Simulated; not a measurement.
Theory: DFT PBE, scalar-relativistic, plane waves, PAW. Cutoff 420 eV, Γ-centred meshes of about 0.25 Å⁻¹ or finer for metals and 0.3 Å⁻¹ for insulators (2π included), Gaussian smearing. No spin polarisation.

All energies are static (0 K, no zero-point motion).

Compare these two cells of Cd5O2, each relaxed at this level.

A.

```cif
data_structure
_symmetry_space_group_name_H-M 'I4/mmm'
_symmetry_Int_Tables_number 139
_cell_length_a 3.3264
_cell_length_b 3.3264
_cell_length_c 22.9500
_cell_angle_alpha 90.000
_cell_angle_beta 90.000
_cell_angle_gamma 90.000
_cell_volume 253.95
loop_
_atom_site_label
_atom_site_type_symbol
_atom_site_symmetry_multiplicity
_atom_site_Wyckoff_symbol
_atom_site_fract_x
_atom_site_fract_y
_atom_site_fract_z
_atom_site_occupancy
Cd1 Cd 4 e 0.50000 0.50000 0.30320 1
Cd2 Cd 4 e 0.00000 0.00000 0.41216 1
Cd3 Cd 2 a 0.00000 0.00000 0.00000 1
O1 O 4 e 0.00000 0.00000 0.30284 1
```

B.

```cif
data_structure
_symmetry_space_group_name_H-M 'P-3m1'
_symmetry_Int_Tables_number 164
_cell_length_a 3.3575
_cell_length_b 3.3575
_cell_length_c 12.7565
_cell_angle_alpha 90.000
_cell_angle_beta 90.000
_cell_angle_gamma 120.000
_cell_volume 124.53
loop_
_atom_site_label
_atom_site_type_symbol
_atom_site_symmetry_multiplicity
_atom_site_Wyckoff_symbol
_atom_site_fract_x
_atom_site_fract_y
_atom_site_fract_z
_atom_site_occupancy
Cd1 Cd 1 a 0.00000 0.00000 0.00000 1
Cd2 Cd 2 d 0.33333 0.66667 0.21985 1
Cd3 Cd 2 d 0.66667 0.33333 0.40707 1
O1 O 2 d 0.33333 0.66667 0.89096 1
```

Problem. Which is lower in energy, and by how much?

Solution. B is lower, by 40 meV/atom. A has space group I4/mmm (No. 139), 18.1 Å³/atom and no gap on its mesh; B has space group P-3m1 (No. 164), 17.8 Å³/atom and no gap. Counting Cd atoms around O (those within 1.25 times the shortest such distance or 1.15 times the sum of covalent radii, 1.27 where that leaves under three), A and B both have O 6. Both come from trial cells of a structure search.

Trial moments fell under 0.15 μB along the way in I4/mmm and P-3m1; another start might hold them. With atoms moved at random, B came back. A had no clear such test and can be a saddle point.

Wall time of the runs, where recorded: PBE single point (4 runs, 7 atoms), 10 to 43 s each on one thread; PBE cell relaxation (2 runs, 7 atoms), 72 s to 7.5 min each on one thread; PBE phonon run, 19 min on 3 threads. They ran on Intel Xeon 6975P-C (Granite Rapids). Launch command of the longest: `dft run input.yaml --threads 3 --pin off --max-ram 7680MiB --backend cpu --events-out ev --progress --plain --runs-dir out`. Each time covers all that its run computed. The hosts were shared, so the times are rough. The program was a development build.
